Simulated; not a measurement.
System: SrO (rock salt type), 2 atoms in the cell.

```xyz
2
Lattice="0.0000 2.6000 2.6000 2.6000 0.0000 2.6000 2.6000 2.6000 0.0000" Properties=species:S:1:pos:R:3 pbc="T T T"
Sr    0.0000    0.0000    0.0000
O     2.6000    2.6000    2.6000
```

Code and potentials: all-electron LAPW. Settings: k-mesh 6×6×6 Γ-centred; Fermi–Dirac smearing of 0.02 eV; no spin polarisation.

Plain PBE gives:

| Property | Result |
| --- | --- |
| Pressure | -0.24 GPa |
| Gap on the mesh | 3.33 eV |

Question: What changes under r²SCAN?

Answer: The pressure falls by 1.833 GPa to -2.077 GPa; the gap rises by 0.48 eV to 3.81 eV.

A gap read on the mesh is an upper bound of this method's gap, since the mesh can miss a band edge. Spin–orbit coupling is left out; with heavy elements it can shift the gap and split levels by tenths of an eV. Semilocal functionals give gaps that mostly lie well below measured ones.
